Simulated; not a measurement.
Run on BaCd2As2: DFT, PBEsol, all-electron LAPW, scalar-relativistic. This run: product.

The cell comes from a relaxation on PAW files under the same functional, begun from a database entry that needn't be the ground state.

Command: `dft run input.yaml --threads 2 --pin off --max-ram 5120MiB --backend cpu --events-out ev --progress --plain --runs-dir out` It took 56 s on 2 threads of Arm Neoverse V1 (shared host), peak memory 0.95 GiB.

```yaml
crystal:
  lattice:
    - [4.4969276042, 0.0, 0.0]
    - [-2.2484638021, 3.8944535442, 0.0]
    - [0.0, 0.0, 7.6007116715]
  atoms:
    - { symbol: Ba, position: [0.0, 0.0, 0.0] }
    - { symbol: Cd, position: [0.6666666667, 0.3333333333, 0.3701963564] }
    - { symbol: Cd, position: [0.3333333333, 0.6666666667, 0.6298036436] }
    - { symbol: As, position: [0.6666666667, 0.3333333333, 0.7385722759] }
    - { symbol: As, position: [0.3333333333, 0.6666666667, 0.2614277241] }
kpoints:
  mp_grid: { grid: [8, 8, 5] }
scf:
  occupations: { method: fermi_dirac, width: 0.05 }
hamiltonian:
  xc: pbesol
  pseudopotentials: { kind: all_electron, lapw: { basis_error: 0.0005 } }
output:
  forces: true
  stress: true
  eigenvalues: true
```

Output:

```
LAPW: plane waves up to 8.504 Å⁻¹, error target 5.0e-4 eV per atom; small_component_spin mean_spin; As in spheres of 1.319 Å, 23 of its electrons in bands, Dirac shells []; Cd in spheres of 1.406 Å, 20 of its electrons in bands, Dirac shells []; Ba in spheres of 1.406 Å, 28 of its electrons in bands, Dirac shells [] (how accurate: hamiltonian.pseudopotentials.lapw.basis_error, Limitations)
Engine: dft
Pseudopotentials: kind: all_electron
Pseudopotential: Ba, LAPW, valence charge 28, lapw/all_electron/scalar/gaussian/Ba, Koelling and Harmon's equation, gaussian nucleus
Pseudopotential: Cd, LAPW, valence charge 20, lapw/all_electron/scalar/gaussian/Cd, Koelling and Harmon's equation, gaussian nucleus
Pseudopotential: As, LAPW, valence charge 23, lapw/all_electron/scalar/gaussian/As, Koelling and Harmon's equation, gaussian nucleus
Functional definition: PBEsol
  exchange = pbesol_x
  correlation = pbesol_c
Crystal: 5 atoms, lattice volume = 133.112 Å³
Basis set: ecut = 275.5233528679918 eV, 1353 PW (Γ), exchange–correlation at level 2
Bands: 69, of which v1, the nominal top of the filled ones, is band 57 counted from 1 (56 counted from 0)
Symmetry: 12 space group operations
Space group: P-3m1 (ITA 164), of the structure as read, at distance tolerance 5.1e-5 Å
k-points: 40 of 320
Non-local potential: Ba, projectors of the file, none
Non-local potential: Cd, projectors of the file, none
Non-local potential: As, projectors of the file, none
Initial density: superposition of atomic densities (chi_scale 0.1, normalization cell, long waves kept (reshape's long-wave potential 0.24 eV rms))
Initial wavefunctions: plane waves of lowest kinetic energy (no species holds an atomic orbital)
Functional: x = pbesol(κ = 0.804, μ = 0.12345679012345678), c = pbesol(β = 0.046)
iter 1 solved again at ethr=4.68e-3 eV; its pass at ethr=1.00e-1 eV (dr2=5.34e0 eV) is discarded
SCF iter   1: F=—  HF=-648581.976354 eV  |F-HF|=—  |Δ(HF+E_count)|=         —  Δρ=3.03e-2  dr2=5.34e0  ethr=4.68e-3  ⟨swp⟩=2.0  Hψ=17613  notcnv=0
preconditioner: auto → Resta (q_TF=auto, 2.659 Å⁻¹)  ε∞=4.5  [insulator: Δε(μ)=0.575 eV  Ē_g=11.181 eV  σ=0.050 eV  W_gap=0.99  n_scr=36 (ndim 8)  ℏωp=20.9 eV  f_vac=0.049  D(μ)=0.00/eV (n_scr^D=0)  ε∞_Penn≈4.5]
SCF iter   2: F=—  HF=-648580.581708 eV  |F-HF|=—  |Δ(HF+E_count)|=    1.39e0  Δρ=1.28e-2  dr2=6.16e-1  ethr=4.68e-3  ⟨swp⟩=3.0  Hψ=8833  notcnv=0
SCF iter   3: F=—  HF=-648580.444107 eV  |F-HF|=—  |Δ(HF+E_count)|=   1.38e-1  Δρ=7.61e-3  dr2=1.99e-1  ethr=5.40e-4  ⟨swp⟩=2.0  Hψ=8640  notcnv=0
iter 4 solved again at ethr=1.73e-5 eV; its pass at ethr=1.75e-4 eV (dr2=1.97e-2 eV) is discarded
SCF iter   4: F=—  HF=-648580.398872 eV  |F-HF|=—  |Δ(HF+E_count)|=         —  Δρ=2.67e-3  dr2=1.97e-2  ethr=1.73e-5  ⟨swp⟩=2.0  Hψ=14246  notcnv=0
the basis was enlarged: its passes take 294.6 KiB over the memory plan, 2 of 2 planned eigensolver slots
SCF iter   5: F=—  HF=-648580.398341 eV  |F-HF|=—  |Δ(HF+E_count)|=   5.31e-4  Δρ=6.51e-4  dr2=1.28e-3  ethr=1.73e-5  ⟨swp⟩=2.0  Hψ=8168  notcnv=0
SCF iter   6: F=—  HF=-648580.398543 eV  |F-HF|=—  |Δ(HF+E_count)|=   2.02e-4  Δρ=2.85e-4  dr2=2.19e-4  ethr=1.12e-6  ⟨swp⟩=2.3  Hψ=8179  notcnv=0
SCF iter   7: F=—  HF=-648580.398665 eV  |F-HF|=—  |Δ(HF+E_count)|=   1.22e-4  Δρ=1.12e-4  dr2=3.81e-5  ethr=1.92e-7  ⟨swp⟩=3.0  Hψ=8297  notcnv=0
SCF iter   8: F=—  HF=-648580.398677 eV  |F-HF|=—  |Δ(HF+E_count)|=   1.27e-5  Δρ=4.71e-5  dr2=6.70e-6  ethr=3.35e-8  ⟨swp⟩=3.0  Hψ=8435  notcnv=0
SCF iter   9: F=—  HF=-648580.398681 eV  |F-HF|=—  |Δ(HF+E_count)|=   3.28e-6  Δρ=2.04e-5  dr2=1.13e-6  ethr=5.88e-9  ⟨swp⟩=3.0  Hψ=8413  notcnv=0
SCF iter  10: F=-648580.398681 eV  HF=-648580.398681 eV  |F-HF|=2.28e-8  |Δ(HF+E_count)|=   4.96e-7  Δρ=6.06e-6  dr2=9.23e-8  ethr=9.91e-10  ⟨swp⟩=3.0  Hψ=8390  notcnv=0
SCF 1 converged in 10 iterations: F = -648580.398681 eV  dr2 = 9.23e-8
SCF converged after 10 iterations
Free energy (F): -648580.398681 eV
Harris-Foulkes:  -648580.398681 eV  (|F-HF|=2.28e-8)
Internal energy: -648580.398360 eV  (E = F + TS)
E sigma→0 (E₀):  -648580.398520 eV
Entropy (-TS):   -0.000322 eV (-0.064 meV/atom)
Fermi energy:    11.890865 eV
--- Per-component energies (eV) ---
  E_band       = -5517.664257
  E_kinetic    = 680241.005787
  E_xc         = -18060.847116
  E_electrostatic = -1310760.557030  (all electrons and nuclei)
  E_smearing   = -0.000322  (= −TS)
  E_closure    = 0.000000  (closes the sum)
  E_atoms      = -648562.448958  (free atoms, spherical and without spin; not in F)
  Σ components = -648580.398681   (vs F -648580.398681, Δ=0.00e0)
  Basis errors (estimates in eV, not in F): energy 1.9e-4 per atom: plane waves 1.7e-4 (9.4e-5 summed), levels above the bands 4.1e-57, relativity 7.1e-9, radial functions 1.9e-5, core shells 3.5e-7; eigenvalues (radial functions only) 9.1e-6; not estimated: angular momenta, meshes, grids; target (lapw.basis_error) 5.0e-4; muffin-tin radii As 1.319 Å, Cd 1.406 Å, Ba 1.406 Å
--- Forces (eV/Å), atoms counted from 1 ---
  atom   1  Ba    -0.00000000     0.00000000     0.00000000
  atom   2  Cd     0.00000000    -0.00000000    -0.00156442
  atom   3  Cd     0.00000000     0.00000000     0.00156442
  atom   4  As    -0.00000000    -0.00000000     0.00065578
  atom   5  As     0.00000000     0.00000000    -0.00065578
  max |Σ_I F_I| component: 9.83e-18 eV/Å
--- Stress (GPa, compression-positive) ---
       -0.007917       0.000000       0.000000
        0.000000      -0.007917       0.000000
        0.000000       0.000000       0.009591
  P = ⅓ Tr σ = -0.0021 GPa (-0.021 kbar)
--- Band table (eV; the first three rows and the last of 40) ---
  k-point 0: bands = ["-225.2578", "-172.2877", "-172.2877", "-162.4742", "-162.4742", "-162.4732", "-115.8499", "-115.8499", "-115.8499", "-115.8499", "-115.8427", "-115.8427", "-90.6536", "-90.6529", "-71.4046", "-71.4046", "-71.4044", "-71.3974", "-71.3974", "-51.7513", "-51.7462", "-51.7429", "-51.7429", "-51.7386", "-51.7386", "-23.1009", "-23.1009", "-23.1009", "-23.1009", "-23.0914", "-23.0914", "-23.0909", "-23.0909", "-23.0908", "-23.0908", "-15.7262", "-1.4311", "-0.8364", "-0.8364", "0.6194", "1.4318", "3.0072", "3.0072", "3.0210", "3.0210", "3.3249", "3.3249", "3.4268", "3.5927", "3.5927", "3.7151", "7.2770", "10.5186", "10.5186", "11.5683", "11.7428", "11.7428", "12.0371", "12.2944", "13.7133", "14.4314", "14.4314", "15.2282", "15.2282", "16.2767", "16.2767", "17.4511", "17.5058", "19.6936"]
  k-point 1: bands = ["-225.2578", "-172.2877", "-172.2877", "-162.4742", "-162.4742", "-162.4732", "-115.8499", "-115.8499", "-115.8499", "-115.8499", "-115.8427", "-115.8427", "-90.6536", "-90.6529", "-71.4046", "-71.4046", "-71.4044", "-71.3974", "-71.3974", "-51.7513", "-51.7462", "-51.7429", "-51.7429", "-51.7386", "-51.7386", "-23.1009", "-23.1009", "-23.1008", "-23.1008", "-23.0914", "-23.0913", "-23.0909", "-23.0909", "-23.0908", "-23.0908", "-15.7262", "-1.4484", "-0.8365", "-0.8365", "0.7047", "1.3972", "3.0050", "3.0050", "3.0251", "3.0251", "3.3262", "3.3262", "3.4260", "3.5893", "3.5893", "3.6095", "7.4822", "10.6013", "10.6013", "10.8715", "11.5687", "11.5687", "12.1138", "12.8685", "13.9189", "14.4728", "14.4728", "15.3641", "15.3641", "16.4803", "16.4803", "16.8093", "17.9267", "19.0678"]
  k-point 2: bands = ["-225.2578", "-172.2877", "-172.2877", "-162.4742", "-162.4742", "-162.4732", "-115.8499", "-115.8499", "-115.8499", "-115.8499", "-115.8427", "-115.8427", "-90.6536", "-90.6529", "-71.4046", "-71.4046", "-71.4044", "-71.3974", "-71.3974", "-51.7513", "-51.7462", "-51.7429", "-51.7429", "-51.7386", "-51.7386", "-23.1009", "-23.1009", "-23.1008", "-23.1008", "-23.0914", "-23.0913", "-23.0909", "-23.0909", "-23.0909", "-23.0909", "-15.7262", "-1.4750", "-0.8367", "-0.8367", "0.8775", "1.3072", "3.0022", "3.0022", "3.0312", "3.0312", "3.3283", "3.3283", "3.4189", "3.4532", "3.5836", "3.5836", "7.8628", "10.2022", "10.8330", "10.8330", "11.2093", "11.2093", "12.0871", "13.2700", "14.4355", "14.4355", "14.7247", "15.9433", "15.9433", "16.0170", "16.5467", "16.5467", "17.6935", "18.3128"]
  k-point 39: bands = ["-225.2578", "-172.2877", "-172.2877", "-162.4742", "-162.4742", "-162.4732", "-115.8499", "-115.8499", "-115.8499", "-115.8499", "-115.8427", "-115.8427", "-90.6533", "-90.6532", "-71.4046", "-71.4046", "-71.4043", "-71.3974", "-71.3974", "-51.7500", "-51.7495", "-51.7435", "-51.7402", "-51.7395", "-51.7381", "-23.1010", "-23.1009", "-23.1008", "-23.1008", "-23.0912", "-23.0912", "-23.0909", "-23.0909", "-23.0909", "-23.0908", "-15.6903", "-1.3566", "-1.1730", "-1.0532", "1.1822", "1.3168", "3.0973", "3.1921", "3.2175", "3.2582", "3.2869", "3.3375", "3.3469", "3.5270", "3.8879", "3.9642", "7.4153", "7.4546", "8.8625", "9.6934", "9.9139", "10.3309", "13.5885", "14.1870", "15.1499", "15.3899", "15.9291", "16.2605", "16.9262", "17.3742", "18.1061", "18.4197", "19.0099", "19.2560"]
```

Next run (reactant 1), as changes to the input before:

```diff
   lattice:
-    - [4.4969276042, 0.0, 0.0]
-    - [-2.2484638021, 3.8944535442, 0.0]
-    - [0.0, 0.0, 7.6007116715]
+    - [-3.9757762274, 3.9757762274, 2.3324613212]
+    - [3.9757762274, -3.9757762274, 2.3324613212]
+    - [3.9757762274, 3.9757762274, -2.3324613212]
   atoms:
-    - { symbol: Ba, position: [0.0, 0.0, 0.0] }
-    - { symbol: Cd, position: [0.6666666667, 0.3333333333, 0.3701963564] }
-    - { symbol: Cd, position: [0.3333333333, 0.6666666667, 0.6298036436] }
-    - { symbol: As, position: [0.6666666667, 0.3333333333, 0.7385722759] }
-    - { symbol: As, position: [0.3333333333, 0.6666666667, 0.2614277241] }
+    - { symbol: Cd, position: [0.75, 0.25, 0.5] }
+    - { symbol: Cd, position: [0.0, 0.0, 0.0] }
+    - { symbol: As, position: [0.375, 0.5663589763, 0.6913589763] }
+    - { symbol: As, position: [0.3163589763, 0.125, 0.6913589763] }
+    - { symbol: As, position: [0.875, 0.6836410237, 0.3086410237] }
+    - { symbol: As, position: [0.4336410237, 0.625, 0.3086410237] }
 kpoints:
-  mp_grid: { grid: [8, 8, 5] }
+  mp_grid: { grid: [8, 8, 8] }
 scf:
```

Results part of the output:

```
SCF 1 converged in 10 iterations: F = -550253.729328 eV  dr2 = 2.07e-8
SCF converged after 10 iterations
Free energy (F): -550253.729328 eV
[... lines left out ...]
  k-point 1: bands = ["-379.8937", "-379.8937", "-379.8858", "-379.8858", "-379.8846", "-379.8846", "-379.8664", "-379.8664", "-379.8639", "-379.8639", "-174.5761", "-174.5759", "-174.5759", "-174.5756", "-118.1848", "-118.1825", "-118.1825", "-118.1801", "-118.1350", "-118.1334", "-118.1334", "-118.1319", "-118.0937", "-118.0935", "-118.0935", "-118.0934", "-92.3169", "-92.3169", "-53.4103", "-53.4103", "-53.4102", "-53.4101", "-53.4043", "-53.4043", "-25.5078", "-25.4650", "-25.4638", "-25.4636", "-25.4178", "-25.4073", "-25.4072", "-25.3857", "-25.3856", "-25.3747", "-25.3668", "-25.3553", "-25.3508", "-25.3355", "-25.3355", "-25.3328", "-25.3320", "-25.3223", "-25.3221", "-25.3219", "-3.4160", "-0.7679", "-0.6492", "1.0782", "1.4072", "1.4469", "1.4729", "1.5483", "1.6249", "1.6897", "1.7134", "1.8043", "1.8335", "3.2364", "4.6589", "5.7782", "7.2911", "7.3875", "7.8628", "7.8946", "8.8454", "8.8831", "10.2910", "12.7005", "13.0126", "13.4137", "14.0054", "14.4246", "14.8560", "15.0412", "15.5271", "16.7936", "18.1052", "18.1659", "18.4552", "18.9324", "19.5712", "20.2438"]
  k-point 2: bands = ["-379.8937", "-379.8937", "-379.8858", "-379.8858", "-379.8846", "-379.8846", "-379.8664", "-379.8664", "-379.8639", "-379.8639", "-174.5761", "-174.5759", "-174.5759", "-174.5756", "-118.1848", "-118.1825", "-118.1825", "-118.1801", "-118.1350", "-118.1334", "-118.1334", "-118.1319", "-118.0937", "-118.0935", "-118.0935", "-118.0934", "-92.3169", "-92.3169", "-53.4103", "-53.4103", "-53.4102", "-53.4101", "-53.4043", "-53.4043", "-25.5074", "-25.4647", "-25.4639", "-25.4632", "-25.4177", "-25.4075", "-25.4070", "-25.3859", "-25.3857", "-25.3746", "-25.3668", "-25.3552", "-25.3508", "-25.3357", "-25.3356", "-25.3332", "-25.3320", "-25.3224", "-25.3224", "-25.3219", "-3.3248", "-1.0082", "-0.6059", "1.0251", "1.4056", "1.4371", "1.5131", "1.5511", "1.5897", "1.6590", "1.7206", "1.7989", "1.8763", "3.1621", "4.8630", "5.9507", "7.2772", "7.4125", "7.9184", "8.1504", "8.6587", "8.7703", "10.7287", "12.5791", "12.6805", "13.6072", "13.8952", "14.4156", "14.6564", "15.4086", "15.4989", "15.8908", "17.2121", "17.8548", "18.6338", "19.2635", "19.3704", "20.0189"]
  k-point 58: bands = ["-379.8937", "-379.8937", "-379.8858", "-379.8858", "-379.8846", "-379.8846", "-379.8664", "-379.8664", "-379.8639", "-379.8639", "-174.5761", "-174.5759", "-174.5759", "-174.5756", "-118.1848", "-118.1825", "-118.1825", "-118.1801", "-118.1350", "-118.1334", "-118.1334", "-118.1319", "-118.0937", "-118.0935", "-118.0935", "-118.0934", "-92.3169", "-92.3169", "-53.4104", "-53.4102", "-53.4102", "-53.4102", "-53.4044", "-53.4042", "-25.5057", "-25.4638", "-25.4629", "-25.4629", "-25.4173", "-25.4072", "-25.4072", "-25.3863", "-25.3863", "-25.3739", "-25.3670", "-25.3548", "-25.3508", "-25.3360", "-25.3360", "-25.3349", "-25.3321", "-25.3231", "-25.3227", "-25.3227", "-2.8623", "-1.2357", "-1.2357", "0.7344", "1.3113", "1.5653", "1.5653", "1.5816", "1.6452", "1.6452", "1.6539", "1.9151", "1.9151", "2.6725", "5.8364", "5.8364", "6.6971", "8.4407", "9.0289", "9.0289", "9.4811", "9.8555", "10.6863", "11.4370", "11.4370", "12.7488", "12.7488", "12.8838", "13.2284", "16.0086", "16.3428", "16.3428", "17.1682", "17.1682", "17.3699", "17.4185", "18.8104", "19.4006"]
```

Next run (reactant 2), as changes to the input before:

```diff
   lattice:
-    - [-3.9757762274, 3.9757762274, 2.3324613212]
-    - [3.9757762274, -3.9757762274, 2.3324613212]
-    - [3.9757762274, 3.9757762274, -2.3324613212]
+    - [4.1440300169, 0.0, 0.0]
+    - [0.0, 4.1440300169, 0.0]
+    - [0.0, 0.0, 4.1440300169]
   atoms:
-    - { symbol: Cd, position: [0.75, 0.25, 0.5] }
-    - { symbol: Cd, position: [0.0, 0.0, 0.0] }
-    - { symbol: As, position: [0.375, 0.5663589763, 0.6913589763] }
-    - { symbol: As, position: [0.3163589763, 0.125, 0.6913589763] }
-    - { symbol: As, position: [0.875, 0.6836410237, 0.3086410237] }
-    - { symbol: As, position: [0.4336410237, 0.625, 0.3086410237] }
+    - { symbol: Ba, position: [0.0, 0.0, 0.0] }
+    - { symbol: Cd, position: [0.5, 0.5, 0.5] }
 kpoints:
-  mp_grid: { grid: [8, 8, 8] }
+  mp_grid: { grid: [9, 9, 9] }
 scf:
```

Results part of the output:

```
SCF 1 converged in 8 iterations: F = -373451.078476 eV  dr2 = 2.10e-8
SCF converged after 8 iterations
Free energy (F): -373451.078476 eV
Harris-Foulkes:  -373451.078476 eV  (|F-HF|=1.69e-9)
Internal energy: -373451.070632 eV  (E = F + TS)
E sigma→0 (E₀):  -373451.074554 eV
Entropy (-TS):   -0.007844 eV (-3.922 meV/atom)
Fermi energy:    11.517615 eV
--- Per-component energies (eV) ---
  E_band       = -2630.426111
  E_kinetic    = 395156.871096
  E_xc         = -9443.490567
  E_electrostatic = -759164.451161  (all electrons and nuclei)
  E_smearing   = -0.007844  (= −TS)
  E_closure    = 0.000000  (closes the sum)
  E_atoms      = -373447.129052  (free atoms, spherical and without spin; not in F)
  Σ components = -373451.078476   (vs F -373451.078476, Δ=0.00e0)
  Basis errors (estimates in eV, not in F): energy 1.5e-4 per atom: plane waves 1.3e-4 (6.8e-5 summed), levels above the bands 4.7e-44, relativity 2.4e-9, radial functions 1.9e-5, core shells 3.8e-11; eigenvalues (radial functions only) 1.3e-6; not estimated: angular momenta, meshes, grids; target (lapw.basis_error) 5.0e-4; muffin-tin radii Cd 1.864 Å, Ba 1.725 Å
--- Forces (eV/Å), atoms counted from 1 ---
  atom   1  Ba     0.00000000     0.00000000    -0.00000000
  atom   2  Cd     0.00000000     0.00000000     0.00000000
  max |Σ_I F_I| component: 6.45e-31 eV/Å
--- Stress (GPa, compression-positive) ---
        0.003724       0.000000       0.000000
        0.000000       0.003724       0.000000
        0.000000       0.000000       0.003724
  P = ⅓ Tr σ = 0.0037 GPa (0.037 kbar)
--- Band table (eV; the first three rows and the last of 35) ---
  k-point 0: bands = ["-226.3030", "-163.5181", "-163.5181", "-163.5181", "-91.0545", "-72.4471", "-72.4471", "-72.4406", "-72.4406", "-72.4406", "-52.1292", "-52.1292", "-52.1292", "-16.7393", "-1.7402", "-1.7402", "-1.7402", "2.8957", "2.8957", "3.0073", "3.0073", "3.0073", "6.2225", "12.1258", "12.1258", "15.1964", "15.1964", "15.1964", "16.3461"]
  k-point 1: bands = ["-226.3030", "-163.5181", "-163.5181", "-163.5181", "-91.0545", "-72.4471", "-72.4471", "-72.4406", "-72.4406", "-72.4406", "-52.1292", "-52.1292", "-52.1292", "-16.7349", "-1.8152", "-1.7358", "-1.7358", "2.8984", "2.9148", "3.0084", "3.0086", "3.0086", "6.3844", "12.1108", "12.1644", "14.7174", "14.7174", "14.8176", "16.3547"]
  k-point 2: bands = ["-226.3030", "-163.5181", "-163.5181", "-163.5181", "-91.0545", "-72.4471", "-72.4471", "-72.4406", "-72.4406", "-72.4406", "-52.1293", "-52.1292", "-52.1292", "-16.7237", "-1.9967", "-1.7247", "-1.7247", "2.9050", "2.9628", "3.0111", "3.0119", "3.0119", "6.8355", "11.6953", "12.2694", "14.0150", "14.0150", "14.7057", "16.3772"]
  k-point 34: bands = ["-226.3030", "-163.5181", "-163.5181", "-163.5181", "-91.0545", "-72.4471", "-72.4471", "-72.4406", "-72.4406", "-72.4406", "-52.1294", "-52.1294", "-52.1294", "-16.6340", "-2.1394", "-2.1394", "-2.1392", "3.0071", "3.0204", "3.0204", "3.1162", "3.1162", "9.4481", "10.3829", "10.3829", "11.1854", "16.3672", "16.3672", "16.3995"]
```

Spin–orbit coupling is left out, which matters for the heavy atoms.
